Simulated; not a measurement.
## Charge transition levels of a Se vacancy in wurtzite CdSe

Supercell of 95 atoms (a = 12.907 Å, b = 14.903 Å, c = 14.042 Å, α = 90.00°, β = 90.00°, γ = 90.00°), the single k point (¼, ¼, ¼) without its symmetry partners, the program with PAW and plane waves, without spin–orbit coupling. Each charge state was relaxed with PBEsol; other functionals are single points on PBEsol atoms; where several starts ran, each row takes the lowest. The valence top and gap of the host come from its small cell on a dense mesh, with the band extrema sought between the mesh points, lined up by the mean potential. Energies hold the monopole and alignment terms (assumed dielectric constant 9.5) and put the Fermi level at the host's valence top.

PBEsol (host gap 0.54 eV):

```
charge  energy less that of q = +2 (eV)  moment (μB)  nearest atoms to the placed atom or the middle of the vacant sites (Å)
    +2                            0.000          0.0                                      Cd 3.30, Cd 3.30, Cd 3.30, Cd 3.36
   +1*                            1.136          0.0                                      Cd 3.30, Cd 3.30, Cd 3.31, Cd 3.38
     0                            1.383          0.0                                      Cd 1.96, Cd 1.97, Cd 1.98, Cd 3.26
```

(1) Where do the PBEsol transition levels lie? A level (q/q′) is [E(q′) − E(q)]/(q − q′).

HSE06 (host gap 1.61 eV):

```csv
charge,energy less that of q = +2 (eV),moment (μB),nearest atoms to the placed atom or the middle of the vacant sites (Å)
+2,0.000,0 (no spin),"Cd 3.30, Cd 3.30, Cd 3.30, Cd 3.37"
0,2.193,0 (no spin),"Cd 1.96, Cd 1.97, Cd 1.98, Cd 3.26"
```

(2) Where do the HSE06 transition levels lie? A level (q/q′) is [E(q′) − E(q)]/(q − q′).

* the charge sits partly or wholly in a band of the host, so this cell can't place a level with this state, and a match or miss with it says little.

A level within a few tenths of an eV of an edge may be shallow, or near the edge only because that functional's gap is too small. A cell of this size at one k point can't place a shallow carrier.

Each state relaxed from few starts and may have missed a lower structure; the structure can change with the charge, also beyond the atoms listed.

The alignment term reaches 0.44 eV here, and the levels are uncertain by a good part of that.

By PBEsol the host's top filled band at this k point lies 0.11 eV below the valence top and its lowest empty band 0.96 eV above the conduction edge. A charge in those bands shifts the levels by as much, and the point-charge term doesn't apply to it.

A level outside the gap means that one of its two charge states isn't stable for a Fermi level in the gap, in this cell.

## Answers

(1) Among the charges computed, from the valence top: (+2/0) at 0.69 eV, above the gap.

(2) Among the charges computed, from the valence top: (+2/0) at 1.10 eV, across charges that are missing here (it is a level only if those are never the lowest).

Adding two electrons to the doubly positive Se vacancy reshapes it. With charge +2 the four nearest Cd atoms lie 3.30 to 3.36 Å from its centre in PBEsol, whereas in the neutral state three of them close in to 1.96–1.98 Å and the fourth stays out at 3.26 Å. The likely reason is that the two electrons pair in a bonding combination of Cd 5s-derived dangling orbitals, which draws the three cations together; once it is emptied, that attraction is lost and the cations repel one another.

This relaxation lowers the neutral state's energy and so helps to push the (+2/0) level down. In HSE06 it lies high in the gap, which suggests a deep double donor that could compensate holes but would be a poor source of free electrons. PBEsol puts it just above its much narrower gap, too close to the edge to contradict this. Such strong relaxation would favour negative-U behaviour, common for anion vacancies in II–VI compounds, but the energies here don't establish it.

Wall time of the runs, where recorded: PBEsol single point (3 runs, 2 to 4 atoms), 1.7 to 31 s each on 2 to 8 threads, plus one NVIDIA GB300 GPU for 2 of the runs; PBEsol relaxation (3 runs, 95 atoms), 19 to 45 s each on one NVIDIA GB200 GPU, with 8 threads; HSE06 single point (5 runs, 2 to 95 atoms), 9.1 s to 3 min each on 2 to 8 threads, plus one NVIDIA GB200 or GB300 GPU for 4 of the runs. They ran on 2 to 8 threads of Arm Neoverse V2 or Intel Xeon at 2.6 GHz (where recorded), plus one NVIDIA GB200 or GB300 GPU for 9 of the runs. Launch command of the longest: `dft run in.yaml --threads 8 --pin off --max-ram 118750MiB --runs-dir r --events-out ev --progress --plain --backend cuda --devices 0, --max-vram 170GiB`. Each time covers all that its run computed. Some machines were shared, and the program was a development build.
